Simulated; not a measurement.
The calculation used an electronic-structure code, DFT PBE, scalar-relativistic, plane waves, PAW. Settings: cutoff 420 eV, Γ-centred meshes spaced at most about 0.3 Å⁻¹, and about 0.25 Å⁻¹ or finer for metals (2π included), Gaussian smearing. No spin polarisation.

These are static total energies at zero pressure.

Two forms of Ti₂Si₃N₅ were relaxed alike.

A.

```xyz
10
Lattice="-1.4207 1.4207 11.4590 1.4207 -1.4207 11.4590 1.4207 1.4207 -11.4590" Properties=species:S:1:pos:R:3 pbc="T T T"
Ti    0.0000    0.0000    9.3561
Ti    0.0000    0.0000   13.5619
Si    0.0000    0.0000   18.2600
Si    0.0000    0.0000    0.0000
Si    0.0000    0.0000    4.6579
N     0.0000    0.0000   20.0068
N     0.0000    0.0000   11.4590
N     0.0000    0.0000    2.9112
N     0.0000    0.0000   16.3797
N     0.0000    0.0000    6.5382
```

B.

```xyz
10
Lattice="1.3979 0.8071 12.8953 -1.3979 0.8071 12.8953 0.0000 -1.6141 12.8953" Properties=species:S:1:pos:R:3 pbc="T T T"
Ti    0.0000    0.0000   34.8242
Ti    0.0000    0.0000    3.8617
Si    0.0000    0.0000   11.6329
Si    0.0000    0.0000   19.3430
Si    0.0000    0.0000   27.0531
N     0.0000    0.0000   23.6459
N     0.0000    0.0000    7.4756
N     0.0000    0.0000   31.2103
N     0.0000    0.0000   15.0400
N     0.0000    0.0000    0.0000
```

Question: Which form is favoured at zero pressure, and by what margin per atom?

Answer: B is lower, by 114 meV/atom. A has Ti and Si ordered on rock salt sites, space group I4/mmm (No. 139), 9.3 Å³/atom and no gap on its mesh; B has Ti and Si ordered on rock salt sites, space group R-3m (No. 166), 8.7 Å³/atom and no gap. Counting N atoms around Si and Ti (those within 1.25 times the shortest such distance or 1.15 times the sum of covalent radii, 1.27 where that leaves under three; a plus sign parts nearer from farther groups; a slash parts the counts of unlike sites), A has Ti 5, Si 4/6 and B has Ti 6, Si 3+3/6. The denser one is the lower, and pressure would at first widen the difference. In A, Ti is surrounded by 5 N at 2.10–2.17 Å, 1 N at 2.82 Å, 4 Ti at 2.84 Å and 4 Si at 2.91 Å; around Si on a site of symmetry 4mm lie 1 N at 1.75 Å, 1 N at 1.88 Å and 4 N at 2.03 Å; N on a site of symmetry 4mm has 1 Si at 1.75 Å and 4 Ti at 2.17 Å; 3 more sites not described. In B, Ti is surrounded by 6 N at 2.24–2.36 Å and 6 Ti at 2.80 Å; around Si on a site of symmetry 3m lie 3 N at 1.84 Å and 3 N at 2.05 Å; N on a site of symmetry 3m has 3 Si at 1.84 Å and 3 Ti at 2.36 Å; 3 more sites not described. Both come from invented guesses.

Cells relaxed within their symmetry can be saddle points.
